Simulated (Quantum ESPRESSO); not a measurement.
# KF (Carobbiite): modes at Γ and the response to a field, part 2 of 4

Aim: the zone-centre modes of KF (Carobbiite).

Quantum ESPRESSO 7.5; DFT LDA, scalar-relativistic, plane waves, GBRV ultrasoft pseudopotentials.

So far. Step 2 (A probe with smearing): A gap of 5.8 eV opens on this mesh, so the crystal is taken as an insulator; the start stands at -3.5 GPa. Step 4 (Ground state): The cell stands at 0.06 GPa, close enough for phonons.

### Step 5. Linear response at Γ

At q = 0 one unit cell holds all displacements; symmetry groups them into irreducible representations that are solved one by one. The response to a field gives ε∞ and the Born charges, which polar modes need.

File ph.in:

```
phonons
&INPUTPH
  prefix = 'x'
  outdir = './tmp'
  fildyn = 'g.dyn'
  tr2_ph = 1.0d-18
  epsil  = .true.
/
0.000000000000 0.000000000000 0.000000000000
```

Run with:

```
OMP_NUM_THREADS=1 mpirun -n 4 ph.x -nk 4 -in ph.in > ph.out
```

Output:

```text
[banners, grids, parts of the stress and lines that vanish by symmetry left out]
[banner, memory and clock lines left out]
Program PHONON v.7.5

     ./tmp/x.save/

     IMPORTANT: XC functional enforced from input :
     Exchange-correlation= PZ
                           (   1   1   0   0   0   0   0)
     Any further DFT definition will be discarded
     Please, verify this is what you really want

     G-vector sticks info

     Reading collected, re-writing distributed wavefunctions in ./tmp/

     Number and degeneracy of irreps per q-point
       N         xq(1)         xq(2)         xq(3)   N irreps
       1   0.000000000   0.000000000   0.000000000       2
        3   3

     Calculation of q =    0.0000000   0.0000000   0.0000000

     phonons

     bravais-lattice index     =            2
     lattice parameter (alat)  =       9.7468  a.u.
     unit-cell volume          =     231.4862 (a.u.)^3
     number of atoms/cell      =            2
     number of atomic types    =            2
     kinetic-energy cut-off    =      55.0000  Ry
     charge density cut-off    =     440.0000  Ry
     convergence threshold     =      1.0E-18
     beta                      =       0.7000
     number of iterations used =            4
     Exchange-correlation= PZ
                           (   1   1   0   0   0   0   0)

     celldm(1)=    9.74679  celldm(2)=    0.00000  celldm(3)=    0.00000
     celldm(4)=    0.00000  celldm(5)=    0.00000  celldm(6)=    0.00000

     crystal axes: (cart. coord. in units of alat)
               a(1) = ( -0.5000  0.0000  0.5000 )
               a(2) = (  0.0000  0.5000  0.5000 )
               a(3) = ( -0.5000  0.5000  0.0000 )

     reciprocal axes: (cart. coord. in units 2 pi/alat)
               b(1) = ( -1.0000 -1.0000  1.0000 )
               b(2) = (  1.0000  1.0000  1.0000 )
               b(3) = ( -1.0000  1.0000 -1.0000 )

     Atoms inside the unit cell:

     Cartesian axes

     site n.  atom      mass           positions (alat units)
        1  K      39.0983   tau(    1) = (    0.00000    0.00000    0.00000  )
        2  F      18.9984   tau(    2) = (   -0.50000    0.50000    0.50000  )

     Computing dynamical matrix for
                    q = (   0.0000000   0.0000000   0.0000000 )

     49 Sym.Ops. (with q -> -q+G )

     G cutoff = 1058.8059  (  35845 G-vectors)     FFT grid: ( 45, 45, 45)
     G cutoff =  529.4029  (  12675 G-vectors)  smooth grid: ( 36, 36, 36)
     number of k points=    29
                       cart. coord. in units 2pi/alat
        k(    1) = (   0.0000000   0.0000000   0.0000000), wk =   0.0039062
        k(    2) = (  -0.1250000   0.1250000  -0.1250000), wk =   0.0312500
        k(    3) = (  -0.2500000   0.2500000  -0.2500000), wk =   0.0312500
        [... further k-points left out ...]

     PseudoPot. # 1 for K  read from file:
     ./pseudo/K.upf
     Pseudo is Ultrasoft + core correction, Zval =  9.0
     Using radial grid of  841 points,  6 beta functions with:
                l(1) =   0
                l(2) =   0
                l(3) =   1
                l(4) =   1
                l(5) =   2
                l(6) =   2
     Q(r) pseudized with  6 coefficients,  rinner =    1.500   1.500   1.500
                                                       1.500   1.500

     PseudoPot. # 2 for F  read from file:
     ./pseudo/F.upf
     Pseudo is Ultrasoft, Zval =  7.0
     Using radial grid of  799 points,  4 beta functions with:
                l(1) =   0
                l(2) =   0
                l(3) =   1
                l(4) =   1
     Q(r) pseudized with  8 coefficients,  rinner =    0.950   0.950   0.950

     Mode symmetry, O_h (m-3m)  point group:

     Electric field:
     Dielectric constant
     Born effective charges as d Force / d E

     Atomic displacements:
     There are    2 irreducible representations

     Representation     1      3 modes -  To be done

     Representation     2      3 modes -  To be done

     Alpha used in Ewald sum =   2.8000

     Electric Fields Calculation

      iter #   1   av.it.:   6.4
      thresh= 1.000E-02 alpha_mix =  0.700 |ddv_scf|^2 =  1.330E-08

      iter #   2   av.it.:  12.4
      thresh= 1.153E-05 alpha_mix =  0.700 |ddv_scf|^2 =  1.560E-09

      iter #   3   av.it.:  12.2
      thresh= 3.950E-06 alpha_mix =  0.700 |ddv_scf|^2 =  1.230E-11

      iter #   4   av.it.:  12.2
      thresh= 3.506E-07 alpha_mix =  0.700 |ddv_scf|^2 =  4.476E-13

      iter #   5   av.it.:  11.9
      thresh= 6.690E-08 alpha_mix =  0.700 |ddv_scf|^2 =  2.758E-15

      iter #   6   av.it.:  12.6
      thresh= 5.251E-09 alpha_mix =  0.700 |ddv_scf|^2 =  2.108E-17

      iter #   7   av.it.:  11.9
      thresh= 4.592E-10 alpha_mix =  0.700 |ddv_scf|^2 =  3.693E-19

     End of electric fields calculation

          Dielectric constant in cartesian axis

          (       2.096200169       0.000000000       0.000000000 )
          (       0.000000000       2.096200169      -0.000000000 )
          (       0.000000000      -0.000000000       2.096200169 )

          Effective charges (d Force / dE) in cartesian axis without acoustic sum rule applied (asr)

           atom    1  K     Mean Z*:        1.14988
      Ex  (        1.14988       -0.00000       -0.00000 )
      Ey  (       -0.00000        1.14988        0.00000 )
      Ez  (       -0.00000        0.00000        1.14988 )
           atom    2  F     Mean Z*:       -1.14747
      Ex  (       -1.14747       -0.00000       -0.00000 )
      Ey  (       -0.00000       -1.14747       -0.00000 )
      Ez  (       -0.00000       -0.00000       -1.14747 )

          Effective charges Sum: Mean:        0.00242
              0.00242       -0.00000       -0.00000
             -0.00000        0.00242        0.00000
             -0.00000       -0.00000        0.00242

          Effective charges (d Force / dE) in cartesian axis with asr applied:
           atom    1  K     Mean Z*:        1.14867
      E*x (        1.14867       -0.00000        0.00000 )
      E*y (       -0.00000        1.14867        0.00000 )
      E*z (        0.00000        0.00000        1.14867 )
           atom    2  F     Mean Z*:       -1.14867
      E*x (       -1.14867        0.00000       -0.00000 )
      E*y (        0.00000       -1.14867       -0.00000 )
      E*z (       -0.00000       -0.00000       -1.14867 )

     Representation #   1 modes #   1   2   3

     Self-consistent Calculation

      iter #   1   av.it.:   7.0
      thresh= 1.000E-02 alpha_mix =  0.700 |ddv_scf|^2 =  6.843E-07

      iter #   2   av.it.:  12.5
      thresh= 8.272E-05 alpha_mix =  0.700 |ddv_scf|^2 =  3.685E-09

      iter #   3   av.it.:  13.0
      thresh= 6.070E-06 alpha_mix =  0.700 |ddv_scf|^2 =  3.786E-10

      iter #   4   av.it.:  12.6
      thresh= 1.946E-06 alpha_mix =  0.700 |ddv_scf|^2 =  1.090E-12

      iter #   5   av.it.:  12.8
      thresh= 1.044E-07 alpha_mix =  0.700 |ddv_scf|^2 =  6.605E-15

      iter #   6   av.it.:  12.2
      thresh= 8.127E-09 alpha_mix =  0.700 |ddv_scf|^2 =  2.895E-17

      iter #   7   av.it.:  12.2
      thresh= 5.381E-10 alpha_mix =  0.700 |ddv_scf|^2 =  4.117E-19

     End of self-consistent calculation

     Convergence has been achieved

     Representation #   2 modes #   4   5   6

     Self-consistent Calculation

      iter #   1   av.it.:   7.6
      thresh= 1.000E-02 alpha_mix =  0.700 |ddv_scf|^2 =  6.515E-07

      iter #   2   av.it.:  12.8
      thresh= 8.071E-05 alpha_mix =  0.700 |ddv_scf|^2 =  6.822E-08

      iter #   3   av.it.:  12.7
      thresh= 2.612E-05 alpha_mix =  0.700 |ddv_scf|^2 =  1.666E-10

      iter #   4   av.it.:  12.3
      thresh= 1.291E-06 alpha_mix =  0.700 |ddv_scf|^2 =  4.893E-14

      iter #   5   av.it.:  12.9
      thresh= 2.212E-08 alpha_mix =  0.700 |ddv_scf|^2 =  1.553E-15

      iter #   6   av.it.:  12.8
      thresh= 3.941E-09 alpha_mix =  0.700 |ddv_scf|^2 =  2.175E-17

      iter #   7   av.it.:  12.7
      thresh= 4.664E-10 alpha_mix =  0.700 |ddv_scf|^2 =  3.855E-20

     End of self-consistent calculation

     Convergence has been achieved

     Number of q in the star =    1
     List of q in the star:
          1   0.000000000   0.000000000   0.000000000

          Dielectric constant in cartesian axis

          (       2.096200169       0.000000000       0.000000000 )
          (       0.000000000       2.096200169      -0.000000000 )
          (       0.000000000      -0.000000000       2.096200169 )

          Effective charges (d Force / dE) in cartesian axis without acoustic sum rule applied (asr)

           atom    1  K     Mean Z*:        1.14988
      Ex  (        1.14988       -0.00000       -0.00000 )
      Ey  (       -0.00000        1.14988        0.00000 )
      Ez  (       -0.00000        0.00000        1.14988 )
           atom    2  F     Mean Z*:       -1.14747
      Ex  (       -1.14747       -0.00000       -0.00000 )
      Ey  (       -0.00000       -1.14747       -0.00000 )
      Ez  (       -0.00000       -0.00000       -1.14747 )

          Effective charges Sum: Mean:        0.00242
              0.00242       -0.00000       -0.00000
             -0.00000        0.00242        0.00000
             -0.00000       -0.00000        0.00242

          Effective charges (d Force / dE) in cartesian axis with asr applied:
           atom    1  K     Mean Z*:        1.14867
      E*x (        1.14867       -0.00000        0.00000 )
      E*y (       -0.00000        1.14867        0.00000 )
      E*z (        0.00000        0.00000        1.14867 )
           atom    2  F     Mean Z*:       -1.14867
      E*x (       -1.14867        0.00000       -0.00000 )
      E*y (        0.00000       -1.14867       -0.00000 )
      E*z (       -0.00000       -0.00000       -1.14867 )

     Diagonalizing the dynamical matrix

     q = (    0.000000000   0.000000000   0.000000000 )

 **************************************************************************
     freq (    1) =      -0.278971 [THz] =      -9.305469 [cm-1]
     freq (    2) =      -0.278971 [THz] =      -9.305469 [cm-1]
     freq (    3) =      -0.278971 [THz] =      -9.305469 [cm-1]
     freq (    4) =       6.361805 [THz] =     212.206987 [cm-1]
     freq (    5) =       6.361805 [THz] =     212.206987 [cm-1]
     freq (    6) =       6.361805 [THz] =     212.206987 [cm-1]
 **************************************************************************

     Mode symmetry, O_h (m-3m)  point group:

     freq (   1-   3) =         -9.3  [cm-1]   --> T_1u G_15  G_4- I
     freq (   4-   6) =        212.2  [cm-1]   --> T_1u G_15  G_4- I
```

Elapsed: 34 s, on 4 MPI ranks of Intel Xeon 6975P-C (Granite Rapids), shared host; 2.3 min of CPU time.

This step gave:

```yaml
miss_of_the_charge_sum_rule: 0.002410 e
largest_acoustic_frequency_at_the_zone_centre_before_the_sum_rule: -9.31 cm⁻¹
highest_optical_zone_centre_mode_no_lo_to_term: 212.2 cm⁻¹
lowest_optical_zone_centre_mode: 212.2 cm⁻¹
mean_high_frequency_dielectric_constant: 2.096
largest_born_charge_in_size_third_of_the_trace: 1.150 e
```

Born charge (rows field, columns displacement), before the sum rule (e), principal values of the symmetric part by kind of site:

| atom | atoms with these values | low | middle | high | mean |
| --- | --- | --- | --- | --- | --- |
| K1 | 1 | 1.15 | 1.15 | 1.15 | 1.15 |
| F2 | 1 | -1.15 | -1.15 | -1.15 | -1.15 |

In full for K1:

```
1.15 0.00 0.00
0.00 1.15 0.00
0.00 0.00 1.15
```

High-frequency dielectric tensor:

```
2.10 0.00 0.00
0.00 2.10 0.00
0.00 0.00 2.10
```

The acoustic modes at Γ come out as far as 9.3 cm⁻¹ from zero, where they should vanish, a small numerical error; the Born charges miss their sum rule by 0.0024 e, which is good.

### Step 6. Modes with the sum rule

A rigid shift of the crystal must cost nothing, but grids and finite bases break this; the acoustic sum rule is imposed before the matrix is diagonalised again. With Born charges the intensities follow, and the static dielectric tensor.

File dynmat.in:

```
&INPUT
  fildyn = 'g.dyn'
  asr    = 'simple'
  fileig = 'dynmat.eig'
  lperm  = .true.
/
```

Run with:

```
dynmat.x -in dynmat.in > dynmat.out
```

Output:

```text
[banner, memory and clock lines left out]
Program DYNMAT v.7.5

     Reading Dynamical Matrix from file g.dyn
     ...Force constants read
     ...epsilon and Z* read
     A direction for q was not specified:TO-LO splitting will be absent

     Polarizability (A^3 units)
     multiply by 0.732386 for Clausius-Mossotti correction
         2.992323    0.000000    0.000000
         0.000000    2.992323   -0.000000
         0.000000   -0.000000    2.992323

     IR activities are in (D/A)^2/amu units

# mode   [cm-1]    [THz]      IR
    1      0.00    0.0000    0.0000
    2      0.00    0.0000    0.0000
    3      0.00    0.0000    0.0000
    4    212.40    6.3675    2.3809
    5    212.40    6.3675    2.3809
    6    212.40    6.3675    2.3809

Electronic dielectric permittivity tensor (relative, adimensional)
         2.096200    0.000000    0.000000
         0.000000    2.096200   -0.000000
         0.000000   -0.000000    2.096200

 ... with zone-center polar mode contributions
         5.377617    0.000000    0.000000
         0.000000    5.377617    0.000000
         0.000000    0.000000    5.377617
```

The job ended after 0.56 s (1 thread).

Read from the output:

```
highest optical zone-centre mode (no LO-TO term) : 212.4 cm⁻¹
lowest optical zone-centre mode                  : 212.4 cm⁻¹
mean static dielectric constant                  : 5.378
```

Unit eigenvectors of the mass-weighted matrix after the sum rule; no LO-TO term. The modes at Γ (shares of kinetic energy by element, %):

| mode | frequency (cm⁻¹) | symmetry | K % | F % |
| --- | --- | --- | --- | --- |
| 1 | 0.0 | acoustic | 67 | 33 |
| 2 | 0.0 | acoustic | 67 | 33 |
| 3 | 0.0 | acoustic | 67 | 33 |
| 4 | 212.4 | T1u | 33 | 67 |
| 5 | 212.4 | T1u | 33 | 67 |
| 6 | 212.4 | T1u | 33 | 67 |

Displacements in mode 5 (212.4 cm⁻¹), the largest set to 1:
```
K1   0.00  0.00 -0.49
F2   0.00  0.00  1.00
```

Degenerate modes summed, no LO-TO term. Lines of the infrared spectrum (strongest = 100):

```csv
position (cm⁻¹),lines merged,label,"IR intensity, relative"
212,3,T1u,100
```

Static dielectric tensor (ions relaxed, fixed cell):

```
5.38 0.00 0.00
0.00 5.38 0.00
0.00 0.00 5.38
```

The rule moves no optical mode by more than 0.2 cm⁻¹.

### Step 7. Modes along a direction of q (1 0 0)

A longitudinal polar mode sets up a macroscopic field that stiffens it; the term hangs on the direction from which q goes to zero.

File dynmat.in:

```
&INPUT
  fildyn = 'g.dyn'
  asr    = 'simple'
  fileig = 'dynmat.eig'
  q(1)   = 1.0
  q(2)   = 0.0
  q(3)   = 0.0
/
```

Run with:

```
dynmat.x -in dynmat.in > dynmat.out
```

Output:

```text
[banner, memory and clock lines left out]
Program DYNMAT v.7.5

     Reading Dynamical Matrix from file g.dyn
     ...Force constants read
     ...epsilon and Z* read

     Polarizability (A^3 units)
     multiply by 0.732386 for Clausius-Mossotti correction
         2.992323    0.000000    0.000000
         0.000000    2.992323   -0.000000
         0.000000   -0.000000    2.992323

     IR activities are in (D/A)^2/amu units

# mode   [cm-1]    [THz]      IR
    1      0.00    0.0000    0.0000
    2      0.00    0.0000    0.0000
    3      0.00    0.0000    0.0000
    4    212.40    6.3675    2.3809
    5    212.40    6.3675    2.3809
    6    340.20   10.1988    2.3809
```

It took 0.55 s on 1 thread.

Read from the output:

```yaml
highest_mode_moved_by_the_lo_to_term: 340.2 cm⁻¹
```

Zone-centre frequencies as printed; negative means imaginary. Modes:

```csv
mode,frequency (cm⁻¹)
1,0
2,0
3,0
4,212.4
5,212.4
6,340.2
```

The field moves one mode, from 212 to 340 cm⁻¹; the others stay.

### Step 8. Ground state, volume × 0.94

Bonds stiffen under compression, so frequencies follow the volume; the atoms are not relaxed anew.

File scf.in:

```
&CONTROL
  calculation = 'scf'
  prefix      = 'x'
  outdir      = './tmp'
  pseudo_dir  = './pseudo'
  tprnfor     = .true.
  tstress     = .true.
/
&SYSTEM
  ibrav       = 2
  celldm(1)   = 9.54782218
  nat         = 2
  ntyp        = 2
  ecutwfc     = 55.0
  ecutrho     = 440.0
  occupations = 'fixed'
  nbnd        = 10
/
&ELECTRONS
  conv_thr         = 1.0d-12
  mixing_beta      = 0.7
  electron_maxstep = 100
/
ATOMIC_SPECIES
 K      39.0983  K.upf
 F      18.9984  F.upf
ATOMIC_POSITIONS crystal
 K      0.000000000   0.000000000   0.000000000
 F      0.500000000   0.500000000   0.500000000
K_POINTS automatic
 8 8 8 0 0 0
```

Run with:

```
OMP_NUM_THREADS=1 mpirun -n 4 pw.x -nk 4 -in scf.in > scf.out
```

Output:

```text
[banners, grids, parts of the stress and lines that vanish by symmetry left out]
[banner, memory and clock lines left out]
Program PWSCF v.7.5

[...]
kinetic-energy cutoff     =      55.0000  Ry
     charge density cutoff     =     440.0000  Ry
     scf convergence threshold =      1.0E-12
[...]
Exchange-correlation=  SLA  PZ   NOGX NOGC
                           (   1   1   0   0   0   0   0)
[...]
48 Sym. Ops., with inversion, found
[...]
number of k points=    29
[...]
End of self-consistent calculation
[...]
highest occupied, lowest unoccupied level (ev):     2.3808    9.1104
!    total energy              =    -105.76912782 Ry
[...]
convergence has been achieved in  13 iterations
[...]
atom    1 type  1   force =     0.00000000    0.00000000    0.00000000
     atom    2 type  2   force =     0.00000000    0.00000000    0.00000000
     Total force =     0.000000     Total SCF correction =     0.000000
[...]
total   stress  (Ry/bohr**3)                   (kbar)     P=       32.65
[...]
XML data file, charge density, pseudopotentials, collected wavefunctions
```

Run time: 3.6 s. Hardware: 4 MPI ranks; 14 s of CPU time.

Read from the output:

| Item | Value |
| --- | --- |
| volume per atom | 16.12 Å³ |
| pressure | 3.265 GPa |
| gap on the k-mesh | 6.730 eV |

(Part 2 of 4 ends here.)

[Host names and launcher messages were left out of these logs when they were recorded.]

[Logs are printed without paths, hosts, clocks, repeated set-up lines and the standing remarks that a program may print on its own settings, such as how far it seeks lower states.]

[Hosts, paths, dates, database ids (printed as entryN), source tags and the programs' standing remarks are cut or masked in the printed files.]
